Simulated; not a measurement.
## zincblende-structured LaAs

Method: PBE, scalar-relativistic; no spin polarisation; PAW, 420 eV, 6×6×6 k-mesh, Gaussian smearing of 0.05 eV. The datasets are the program's generated set soft_2.

```
CELL_PARAMETERS angstrom
0.00000 6.80833 6.80833
3.40417 0.00000 3.40417
3.40417 3.40417 0.00000
ATOMIC_POSITIONS crystal
La 0.00000 0.00000 0.00000
As 0.12500 0.25000 0.25000
La 0.50000 0.00000 0.00000
As 0.62500 0.25000 0.25000
```

The start was a prototype's sites filled with these elements. The Crystallography Open Database lists the compound in space group Fm-3m (rock salt), so this is a trial structure.

The cell above (space group F-43m at a tolerance of 0.05 Å) comes from a relaxation within its symmetry on a finer mesh. All atoms were then moved at random (spread 0.05 Å) and the cell was relaxed without symmetry.

Problem. Is the structure a local minimum under this test?

Solution. It returns: the energy ends within 0.1 meV/atom of the undisturbed cell and space group F-43m is found again (tolerance 0.05 Å). The test covers only distortions that fit this cell.

step (a selection, trial steps included), E − E(end) (meV/atom) and a bar:
```
        1       22.7 ##############################
        2        9.4 ############
        3        0.0 
        4        0.0
```

For elements this heavy, spin–orbit coupling would shift levels and gaps; it isn't included here.

Wall-clock times with 4 atoms in the input, where recorded: PBE single point, 9.1 s; PBE cell relaxation, 2.7 min. They ran on 2 threads of Arm Neoverse V1. Launch command: `dft run input.yaml --threads 2 --pin off --max-ram 2662MiB --backend cpu --events-out ev --progress --plain --runs-dir out`. This isn't a like-for-like benchmark. The hosts were shared, so the times are rough. The program was a development build.
